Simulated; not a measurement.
Computed with an electronic-structure code, DFT PBE, scalar-relativistic, plane waves, PAW. Settings: cutoff 420 eV, Γ-centred meshes spaced at most about 0.3 Å⁻¹, and about 0.25 Å⁻¹ or finer for metals (2π included), Gaussian smearing. No spin polarisation in the final relaxations.

Temperature and zero-point effects are left out. All come from trial cells, and lower structures may exist.

Question: Which of these relaxed structures of La2SnO is the lowest in energy?
A.

```cif
data_structure
_symmetry_space_group_name_H-M 'P4/mmm'
_symmetry_Int_Tables_number 123
_cell_length_a 4.2892
_cell_length_b 4.2892
_cell_length_c 6.1083
_cell_angle_alpha 90.000
_cell_angle_beta 90.000
_cell_angle_gamma 90.000
_cell_volume 112.38
loop_
_atom_site_label
_atom_site_type_symbol
_atom_site_symmetry_multiplicity
_atom_site_Wyckoff_symbol
_atom_site_fract_x
_atom_site_fract_y
_atom_site_fract_z
_atom_site_occupancy
La1 La 1 c 0.50000 0.50000 0.00000 1
La2 La 1 b 0.00000 0.00000 0.50000 1
Sn1 Sn 1 a 0.00000 0.00000 0.00000 1
O1 O 1 d 0.50000 0.50000 0.50000 1
```

B.

```cif
data_structure
_symmetry_space_group_name_H-M 'P6/mmm'
_symmetry_Int_Tables_number 191
_cell_length_a 3.7637
_cell_length_b 3.7637
_cell_length_c 11.0897
_cell_angle_alpha 90.000
_cell_angle_beta 90.000
_cell_angle_gamma 120.000
_cell_volume 136.04
loop_
_atom_site_label
_atom_site_type_symbol
_atom_site_symmetry_multiplicity
_atom_site_Wyckoff_symbol
_atom_site_fract_x
_atom_site_fract_y
_atom_site_fract_z
_atom_site_occupancy
La1 La 2 e 0.00000 0.00000 0.31024 1
Sn1 Sn 1 a 0.00000 0.00000 0.00000 1
O1 O 1 b 0.00000 0.00000 0.50000 1
```

C.

```cif
data_structure
_symmetry_space_group_name_H-M 'P6_3/mmc'
_symmetry_Int_Tables_number 194
_cell_length_a 3.7904
_cell_length_b 3.7904
_cell_length_c 15.9929
_cell_angle_alpha 90.000
_cell_angle_beta 90.000
_cell_angle_gamma 120.000
_cell_volume 198.99
loop_
_atom_site_label
_atom_site_type_symbol
_atom_site_symmetry_multiplicity
_atom_site_Wyckoff_symbol
_atom_site_fract_x
_atom_site_fract_y
_atom_site_fract_z
_atom_site_occupancy
La1 La 4 f 0.66667 0.33333 0.41265 1
Sn1 Sn 2 c 0.66667 0.33333 0.75000 1
O1 O 2 a 0.00000 0.00000 0.00000 1
```

D.

```cif
data_structure
_symmetry_space_group_name_H-M 'P4/nmm:1'
_symmetry_Int_Tables_number 129
_cell_length_a 3.9772
_cell_length_b 3.9772
_cell_length_c 14.8733
_cell_angle_alpha 90.000
_cell_angle_beta 90.000
_cell_angle_gamma 90.000
_cell_volume 235.27
loop_
_atom_site_label
_atom_site_type_symbol
_atom_site_symmetry_multiplicity
_atom_site_Wyckoff_symbol
_atom_site_fract_x
_atom_site_fract_y
_atom_site_fract_z
_atom_site_occupancy
La1 La 2 c 0.00000 0.50000 0.91168 1
La2 La 2 b 0.00000 0.00000 0.50000 1
Sn1 Sn 2 c 0.50000 0.00000 0.31225 1
O1 O 2 c 0.00000 0.50000 0.06111 1
```

Answer: C. It has space group P6_3/mmc (No. 194); the next, A, with space group P4/mmm (No. 123), lies 0.43 eV/atom higher. Counting La or Sn atoms around O (for each partner element, those within 1.25 times its shortest distance or 1.15 times the sum of covalent radii, where it is the nearest in units of that sum or under 1.3), the lowest and the next both have O 6.

Cells relaxed within their symmetry can be saddle points. Some types were kept out of the candidates beforehand, so the set may lack a known form.

Run times: 4 of the runs behind this (PBE cell relaxation; inputs of 4 to 8 atoms) took 70 s to 8.7 min of wall time each, on one thread of Arm Neoverse V1. Launch command: `dft run input.yaml --threads 1 --pin off --max-ram 2560MiB --backend cpu --events-out ev --progress --plain --runs-dir out`. The hosts were shared, and the program was a development build.
